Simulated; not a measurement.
**Si started on a Ga site in zincblende GaAs, 64 atoms, charge 0**

Method: DFT, PBEsol, PAW, plane waves.

Command:

```sh
dft run in.yaml --threads 8 --pin off --max-ram 118750MiB --runs-dir r --events-out ev --progress --plain --backend cuda --devices 0, --max-vram 170GiB
```

The input less its lattice and atoms (starting moments on atoms near the defect: 1 μB in all):

```yaml
crystal:
  symmetry: { detect: false }
kpoints:
  mp_grid: { grid: [1, 1, 1], shift: [0.25, 0.25, 0.25] }
hamiltonian:
  xc: pbesol
magnetization:
  spin_polarized: true
scf:
  occupations: { method: fermi_dirac, width: 0.01 }
relax:
  f_tol: 0.03
  max_steps: 80
  escape_saddle: false
  adjacent_minimum: "off"
output:
  forces: true
  eigenvalues: true
  populations: true
```

Start:

```xyz
64
Lattice="11.3200 0.0000 0.0000 0.0000 11.3200 0.0000 0.0000 0.0000 11.3200" Properties=species:S:1:pos:R:3 pbc="T T T"
Ga   11.3158    0.0175    0.0030
Ga    0.0259    0.0062    5.6463
Ga   11.3117    5.5989   11.3141
Ga    0.0235    5.7095    5.6360
Ga    5.6480   11.3104    0.0302
Ga    5.6446   11.2973    5.6896
Ga    5.6693    5.6644   11.3165
Ga    2.8212    2.8062   11.3185
Ga    2.8176    2.8308    5.6529
Ga    2.8085    8.4289   11.3148
Ga    2.8497    8.4660    5.6995
Ga    8.5013    2.8698    0.0675
Ga    8.4745    2.7975    5.6648
Ga    8.4993    8.4871   11.3027
Ga    8.4669    8.4758    5.6450
Ga    2.8680   11.2579    2.8375
Ga    2.8160   11.3109    8.4862
Ga    2.8481    5.7032    2.7920
Ga    2.8255    5.6520    8.4894
Ga    8.4992    0.0145    2.8256
Ga    8.4784   11.3011    8.4967
Ga    8.4891    5.6405    2.8251
Ga    8.4918    5.6760    8.5042
Ga    0.0057    2.8411    2.8282
Ga    0.0256    2.8597    8.4776
Ga   11.2988    8.4546    2.8041
Ga   11.3065    8.5159    8.4930
Ga    5.6543    2.8335    2.8434
Ga    5.6584    2.8399    8.4898
Ga    5.6611    8.4742    2.8396
Ga    5.6705    8.5064    8.4976
Si    5.6766    5.6611    5.6776
As    1.4526    1.4288    1.4322
As    1.4050    1.4356    7.0315
As    1.4224    7.0414    1.4250
As    1.4521    7.0354    7.0733
As    7.0712    1.4232    1.4059
As    7.0757    1.4413    7.0679
As    7.0911    7.1106    1.4088
As    7.0383    7.0450    7.0646
As    4.1874    4.2716    1.4386
As    4.2760    4.2272    7.0675
As    4.2294    9.9122    1.4663
As    4.2272    9.9035    7.0583
As    9.9145    4.2505    1.3903
As    9.9096    4.2185    7.0842
As    9.9201    9.8928    1.4270
As    9.9007    9.9479    7.1179
As    4.2558    1.4096    4.2281
As    4.2738    1.4102    9.8834
As    4.2595    7.0424    4.2338
As    4.2792    7.0746    9.9023
As    9.8931    1.4191    4.2199
As    9.9063    1.4158    9.9373
As    9.9002    7.0826    4.2651
As    9.9072    7.0666    9.9116
As    1.4236    4.2370    4.2506
As    1.4419    4.2731    9.8803
As    1.4166    9.8904    4.2228
As    1.4384    9.8905    9.8667
As    7.0739    4.2209    4.2554
As    7.0868    4.2368    9.8772
As    7.0769    9.8946    4.2221
As    7.0839    9.9109    9.8869
```

Steps:

```tsv
step	energy less the first (eV)	largest force component (eV/Å)
start	0.000	0.726
1	-0.509	0.160
2	-0.538	0.122
3	-0.542	0.017
```

A structure on the way, about -0.51 eV from the start:

```xyz
64
Lattice="11.3200 0.0000 0.0000 0.0000 11.3200 0.0000 0.0000 0.0000 11.3200" Properties=species:S:1:pos:R:3 pbc="T T T"
Ga   11.3153    0.0189   11.3130
Ga    0.0157   11.3195    5.6505
Ga   11.3117    5.6231   11.3053
Ga    0.0167    5.6680    5.6532
Ga    5.6510   11.3168    0.0005
Ga    5.6595    0.0024    5.6703
Ga    5.6641    5.6572   11.3158
Ga    2.8232    2.8056    0.0053
Ga    2.8201    2.8355    5.6355
Ga    2.8186    8.4766   11.3164
Ga    2.8344    8.4873    5.6926
Ga    8.5093    2.8274    0.0215
Ga    8.4915    2.8097    5.6820
Ga    8.4944    8.4825   11.3115
Ga    8.4876    8.4841    5.6202
Ga    2.8466   11.2820    2.8254
Ga    2.8212   11.3162    8.5026
Ga    2.8623    5.6488    2.8045
Ga    2.8076    5.6775    8.4947
Ga    8.5012    0.0076    2.8309
Ga    8.5027   11.3012    8.4907
Ga    8.5006    5.6759    2.8238
Ga    8.4831    5.6308    8.4915
Ga    0.0180    2.8177    2.8297
Ga   11.3127    2.8428    8.4764
Ga   11.3134    8.4984    2.8147
Ga   11.3127    8.5107    8.4972
Ga    5.6398    2.8273    2.8588
Ga    5.6771    2.8279    8.4899
Ga    5.6839    8.4905    2.8329
Ga    5.6382    8.4883    8.4905
Si    5.6479    5.6295    5.6481
As    1.4292    1.3966    1.4201
As    1.4264    1.4261    7.0742
As    1.4199    7.0631    1.4259
As    1.4034    7.0838    7.0819
As    7.0716    1.4285    1.4254
As    7.0878    1.4024    7.0853
As    7.0781    7.0778    1.4082
As    7.0366    7.0346    7.0274
As    4.2603    4.2351    1.4033
As    4.2622    4.2652    7.0752
As    4.2468    9.8936    1.4225
As    4.2463    9.9178    7.0729
As    9.9142    4.2384    1.4227
As    9.9096    4.2567    7.0604
As    9.9094    9.9117    1.4017
As    9.9031    9.8990    7.0671
As    4.2353    1.3986    4.2513
As    4.2511    1.4261    9.8993
As    4.2784    7.0606    4.2689
As    4.2465    7.0731    9.9134
As    9.9067    1.4205    4.2443
As    9.9114    1.4193    9.9004
As    9.9304    7.0749    4.2473
As    9.9012    7.0711    9.8933
As    1.4221    4.2624    4.2283
As    1.4309    4.2336    9.8965
As    1.4295    9.8897    4.2503
As    1.4131    9.9096    9.9151
As    7.0836    4.2661    4.2701
As    7.0776    4.2315    9.9220
As    7.0766    9.9197    4.2468
As    7.0805    9.8949    9.8944
```

End:

```
Ga Si As
1.0
    11.32000    0.00000    0.00000
     0.00000   11.32000    0.00000
     0.00000    0.00000   11.32000
Ga Si As
31 1 32
Direct
  0.00034 0.99981 0.99995
  0.99994 0.99932 0.49906
  0.99978 0.49879 0.99914
  0.00046 0.49980 0.49993
  0.49950 0.99948 0.99927
  0.50032 0.00001 0.49991
  0.50031 0.49982 0.00014
  0.24984 0.24919 0.99952
  0.25045 0.24990 0.49815
  0.24975 0.75004 0.00043
  0.24981 0.74982 0.50207
  0.75056 0.24920 0.00057
  0.75044 0.24920 0.50204
  0.75035 0.74963 0.99959
  0.74979 0.74917 0.49765
  0.24988 0.99915 0.24943
  0.24998 0.00030 0.75026
  0.25010 0.49798 0.24975
  0.25026 0.50159 0.74999
  0.75060 0.00001 0.24956
  0.75051 0.99885 0.75031
  0.75052 0.50145 0.24971
  0.74975 0.49710 0.74946
  0.99985 0.24922 0.24957
  0.00067 0.24935 0.75026
  0.00064 0.75010 0.24963
  0.99961 0.74992 0.75024
  0.49842 0.24989 0.25002
  0.50236 0.24977 0.74985
  0.50213 0.75009 0.24968
  0.49764 0.74940 0.74951
  0.49910 0.49885 0.49815
  0.12543 0.12481 0.12512
  0.12607 0.12559 0.62492
  0.12571 0.62474 0.12549
  0.12467 0.62505 0.62552
  0.62521 0.12541 0.12584
  0.62573 0.12401 0.62553
  0.62558 0.62499 0.12470
  0.62172 0.62129 0.62165
  0.37517 0.37475 0.12440
  0.37843 0.37787 0.62312
  0.37554 0.87448 0.12570
  0.37519 0.87586 0.62516
  0.87505 0.37489 0.12587
  0.87633 0.37466 0.62518
  0.87544 0.87488 0.12487
  0.87473 0.87408 0.62492
  0.37519 0.12423 0.37481
  0.37558 0.12602 0.87438
  0.37774 0.62353 0.37750
  0.37520 0.62509 0.87604
  0.87491 0.12566 0.37510
  0.87540 0.12476 0.87512
  0.87626 0.62504 0.37491
  0.87445 0.62473 0.87423
  0.12480 0.37474 0.37487
  0.12644 0.37484 0.87445
  0.12634 0.87431 0.37512
  0.12534 0.87501 0.87504
  0.62397 0.37737 0.37781
  0.62565 0.37468 0.87614
  0.62561 0.87573 0.37501
  0.62533 0.87389 0.87444
```

The run converged.

Time: 7.7 s of wall time on one NVIDIA GB200 with 8 processor threads, on a host shared with other runs; peak host memory 2.2 GiB.

(1) How much energy did the relaxation gain, and which atom moved most?

The moment started at 1 μB and ended at 0.9 μB; no other spin state is shown. The one k point has no symmetry partners, which can distort the end along one axis.

## Answers

(1) 0.54 eV in 3 steps, from a start with small random displacements; atom 12 (Ga) moved 0.08 Å, the median atom 0.03 Å (drift of the whole cell removed).
